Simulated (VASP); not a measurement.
The system is GdTe.

```
CELL_PARAMETERS angstrom
0.00000 3.39582 3.39582
3.39582 0.00000 3.39582
3.39582 3.39582 0.00000
ATOMIC_POSITIONS crystal
Gd 0.00000 0.00000 0.00000
Te 0.25000 0.25000 0.25000
```

The cell comes from a database or a generator and needn't be the stable form of this composition.

Base run:

* Program: VASP 6.6.1
* Functional: PBE
* Potentials or basis: VASP PAW PBE potentials, release 64 (Gd, Te)
* Cutoff: 520 eV
* k mesh: 5 × 5 × 5
* Occupations: gaussian, width 0.05 eV
* Spin: collinear spin, ferromagnetic start
* Starting moments: [7.0, 0.0] μB
* Hubbard terms: Gd f U = 6 eV

Its results: band gap on the k mesh none (metal or under the smearing width); pressure 3.4 GPa.

**Question.** The run is repeated on the same cell with these changes: spin from collinear spin, ferromagnetic start to no spin polarisation; further incar settings from ALGO = Fast; EDIFF = 1e-06 to ALGO = Normal; EDIFF = 1e-06; NBANDS = 19. What comes out?

**Answer.** Band gap on the k mesh 0.48 eV, indirect (least direct gap 0.53 eV); pressure 7.4 GPa.

Caveats: spin-orbit coupling is left out, which moves the levels of the heavy elements; a cell with one magnetic atom can't hold antiferromagnetic order, which such compounds often take (some runs); an odd mesh through Γ misses points on the zone boundary, where band edges often lie (some runs).

Run times: of two timed runs behind this (PBE+U single point; inputs of 2 atoms), the shorter took 98 s of wall time and the longer 5.5 min, on one MPI rank of Intel Xeon Platinum 8259CL (Skylake/Cascade Lake). Launch command: `mpirun -np 1 vasp_std > vasp.out`. The hosts were shared, so the times are rough.
